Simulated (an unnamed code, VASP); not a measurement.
# Co8C (C/Co(0001)): VASP beside the unnamed code, part 3 of 3

Wanted: the spread between two codes on one cell, functional and k mesh. Of the first pair: The structure shown is the start of the unnamed-code relaxation below; VASP solves that cell, so the two are compared at the walk's first step.

VASP 6.6.1 and the unnamed code.

So far. Step 5 (unnamed code: relaxation, PBE): This is the run of step 2 again, met here at its other cell.

### 6. VASP: single point, PBE, relaxed atoms in a fixed cell, pair 2

Level of this step: PBE, spin-polarised from a ferromagnetic start; plane waves and PAW (Co, C) (VASP).

The same cell, functional, mesh and smearing now go to VASP, with its own data sets.

Input file INCAR:

```
SYSTEM = Co8C
PREC = Accurate
ENCUT = 520
EDIFF = 1E-06
NELM = 200
ISMEAR = -1
SIGMA = 0.1
LREAL = .FALSE.
ALGO = Normal
GGA = PE
NBANDS = 117
ISPIN = 2
MAGMOM = 1.82 1.75 1.77 0.56 1.82 1.76 1.68 0.9 1.82 1.75 1.77 0.56 1.82 1.76 1.68 0.9 -0.1 -0.1
LASPH = .TRUE.
LMAXMIX = 4
LORBIT = 11
LWAVE = .FALSE.
LCHARG = .FALSE.
ISIF = 2
LDIPOL = .TRUE.
IDIPOL = 3
DIPOL = 0.5 0.5 0.49
LVHAR = .TRUE.
GGA_COMPAT = .FALSE.
NELMDL = -8
KPAR = 4
```

Input file POSCAR:

```
Co8C
1.0
    5.0200000000      0.0000000000      0.0000000000
    2.5100000000      4.3474475270      0.0000000000
    0.0000000000      0.0000000000     25.5193788030
Co C
16 2
Direct
    0.3333333333      0.3333333333      0.3526731614
    1.0000000000      0.0000000000      0.4324403852
    0.3323594030      0.3352811940      0.5109449839
    0.0149863865      0.9700272270      0.5951952795
    0.3333333333      0.8333333333      0.3526731614
    1.0000000000      0.5000000000      0.4324403852
    0.3308451812      0.8383096375      0.5105807510
    0.0065397849      0.4869204301      0.5892361039
    0.8333333333      0.3333333333      0.3526731614
    0.5000000000      0.0000000000      0.4324403852
    0.8323594030      0.3352811940      0.5109449839
    0.5149863864      0.9700272270      0.5951952795
    0.8333333333      0.8333333333      0.3526731614
    0.5000000000      0.5000000000      0.4324403852
    0.8308451812      0.8383096375      0.5105807510
    0.5065397849      0.4869204301      0.5892361039
    0.1621229489      0.1757541021      0.6317899825
    0.6621229489      0.1757541021      0.6317899825
```

Input file KPOINTS:

```
Automatic mesh
0
Gamma
6 6 1
0 0 0
```

Potentials, in the order of the species: Co and C (PBE family, release 64).

Started as:

```console
$ mpirun -np 4 vasp_std
```

The program printed:

```text
[banner, memory and clock lines left out]
running    4 mpi-ranks, on    1 nodes
[...]
[... a notice as in an earlier step ...]

 LDA part: xc-table for (Slater+PW92), standard interpolation
 POSCAR, INCAR and KPOINTS ok, starting setup
[...]
entering main loop
       N       E                     dE             d eps       ncg     rms          rms(c)
DAV:   1     0.122997449109E+04    0.12300E+04   -0.63294E+04  6084   0.130E+03
DAV:   2    -0.831971006083E+01   -0.12383E+04   -0.11493E+04  6092   0.308E+02
DAV:   3    -0.135318443247E+03   -0.12700E+03   -0.11235E+03  7146   0.133E+02
DAV:   4    -0.145075575951E+03   -0.97571E+01   -0.92568E+01  7328   0.336E+01
[...]
DAV:  56    -0.122185673489E+03   -0.79244E-05   -0.66748E-08  4118   0.990E-04    0.119E-03
DAV:  57    -0.122185675382E+03   -0.18929E-05   -0.24095E-08  3933   0.708E-04    0.902E-04
DAV:  58    -0.122185675042E+03    0.33992E-06   -0.89779E-09  3973   0.471E-04
   1 F= -.12218568E+03 E0= -.12185660E+03  d E =-.658153E+00  mag=    22.9810
```

Hardware: 4 MPI ranks of Intel Xeon Platinum 8259CL at 2.50GHz (Skylake/Cascade Lake), shared host.

From OUTCAR (step 6):

```text
  Total       -3.6705878     -5.6348970     -3.3014962      0.0000000     -0.1921326      0.0000000
  in kB      -10.5593708    -16.2102009     -9.4975855      0.0000000     -0.5527179      0.0000000
  external PRESSURE =     -12.0890524 kB  Pullay stress =       0.0000000 kB

 POSITION                                       TOTAL-FORCE (eV/Angst)
 -----------------------------------------------------------------------------------
      2.51000      1.44915      9.00000        -0.000000      0.008906      0.392736
      0.00000      0.00000     11.03561        -0.000000     -0.036848     -0.415966
      2.51000      1.45762     13.03900        -0.000000      0.015674     -0.018619
      2.51000      4.21714     15.18901        -0.000000     -0.079001     -0.061208
      3.76500      3.62287      9.00000        -0.000000     -0.001441      0.406420
      1.25500      2.17372     11.03561         0.000000      0.029336     -0.329867
      3.76500      3.64451     13.02970        -0.000000     -0.012718     -0.014247
      1.25500      2.11686     15.03694         0.000000      0.132861     -0.091529
      5.02000      1.44915      9.00000        -0.000000      0.008906      0.392736
      2.51000      0.00000     11.03561        -0.000000     -0.036848     -0.415966
      5.02000      1.45762     13.03900        -0.000000      0.015674     -0.018619
      5.02000      4.21714     15.18901        -0.000000     -0.079001     -0.061208
      6.27500      3.62287      9.00000        -0.000000     -0.001441      0.406420
      3.76500      2.17372     11.03561         0.000000      0.029336     -0.329867
[...]
-----------------------------------------------------------------------------------
    total drift:                               -0.000001      0.001243      0.004220

  FREE ENERGIE OF THE ION-ELECTRON SYSTEM (eV)
  ---------------------------------------------------
  free  energy   TOTEN  =      -122.1856750420 eV

  energy  without entropy=     -121.5275225417  energy(sigma->0) =     -121.85659879

 magnetization (x)
# of ion       s       p       d       tot
------------------------------------------
    1       -0.009  -0.039   1.816   1.768
    2       -0.012  -0.049   1.751   1.689
    3       -0.010  -0.041   1.768   1.717
    4       -0.008  -0.027   0.581   0.546
    5       -0.009  -0.038   1.814   1.767
    6       -0.012  -0.050   1.763   1.701
    7       -0.008  -0.035   1.673   1.629
    8       -0.006  -0.024   0.976   0.946
    9       -0.009  -0.039   1.816   1.768
   10       -0.012  -0.049   1.751   1.689
   11       -0.010  -0.041   1.768   1.717
   12       -0.008  -0.027   0.581   0.546
   13       -0.009  -0.038   1.814   1.767
[...]
--------------------------------------------------
tot         -0.167  -0.788  24.283  23.328

[... 2 parts as in an earlier step ...]

[... 1 further part left out ...]
[key lines of the parts left out:]
E-fermi :  -0.1541
```

### 7. Comparison

What differs besides the data sets and the points named for the pairs above, as far as they apply: the data sets hold 280 valence electrons in the unnamed code (on its default PAW (the set named soft_2) files) and 152 in VASP; site moments are counted in spheres of each program's own size. Total energies have different zeros and are not compared.

Both answers:

```
                                   quantity  unnamed  VASP  difference
                          total moment (μB)   23.14  22.98       +0.16
                         moment on Co1 (μB)    1.82   1.77       +0.05
                         moment on Co9 (μB)    1.82   1.77       +0.05
                        moment on Co13 (μB)    1.82   1.77       +0.05
                         moment on Co5 (μB)    1.82   1.77       +0.05
                         moment on Co3 (μB)    1.77   1.72       +0.06
                        moment on Co11 (μB)    1.77   1.72       +0.06
                        moment on Co14 (μB)    1.76   1.70       +0.06
                         moment on Co6 (μB)    1.76   1.70       +0.06
 work function, lower of the two faces (eV)    4.96   4.94       +0.02
work function, higher of the two faces (eV)    5.83   5.84       -0.01
```

Forces on 10 of the 18 atoms, those with the largest forces and the largest differences (eV/Å; atoms numbered as in POSCAR):

```
atom        unnamed x, y, z           VASP x, y, z
 Co1    0.000, 0.008, 0.368    0.000, 0.009, 0.393
 Co2  0.000, -0.040, -0.424  0.000, -0.037, -0.416
 Co5   0.000, -0.001, 0.384   0.000, -0.001, 0.406
 Co8    0.000, 0.016, 0.002   0.000, 0.133, -0.092
 Co9    0.000, 0.008, 0.368    0.000, 0.009, 0.393
Co10  0.000, -0.040, -0.424  0.000, -0.037, -0.416
Co13   0.000, -0.001, 0.384   0.000, -0.001, 0.406
Co14   0.000, 0.031, -0.336   0.000, 0.029, -0.330
Co16    0.000, 0.016, 0.002   0.000, 0.133, -0.092
 C18   0.000, -0.006, 0.016   0.000, -0.057, 0.132
```

The forces differ by 43 meV/Å r.m.s., which is 27.3 % of the r.m.s. force of 0.157 eV/Å (both taken over all components). Where the cell holds vacuum, a pressure given here is an average over it and none of the material.

### 8. What came out

* r.m.s. force difference (single point, PBE, start cell, pair 1): 1.5 % of the r.m.s. force
* r.m.s. force difference (single point, PBE, relaxed atoms in a fixed cell, pair 2): 43 meV/Å

In words: The r.m.s. force difference is 43 meV/Å (single point, PBE, relaxed atoms in a fixed cell, pair 2), beyond the 12 meV/Å picked in this series as the mark of a large difference. The data sets hold unlike numbers of valence electrons (280 in the unnamed code and 152 in VASP), so part of the differences may come from the potentials. What causes the difference of the single point, PBE, relaxed atoms in a fixed cell, pair 2 pair stays open here. Such differences can come from data sets, numerical settings and the points named under the comparisons, not from the functional's error against experiment.

[Lines on the potential files, build, host, timing and source positions are cut from VASP's logs without a mark.]

[Logs are printed without paths, hosts, clocks, repeated set-up lines and the standing remarks that a program may print on its own settings, such as how far it seeks lower states.]

[Hosts, paths, dates, database ids (printed as entryN), source tags and the programs' standing remarks are cut or masked in the printed files.]

[VASP runs that did not converge can be left out without a line of their own.]
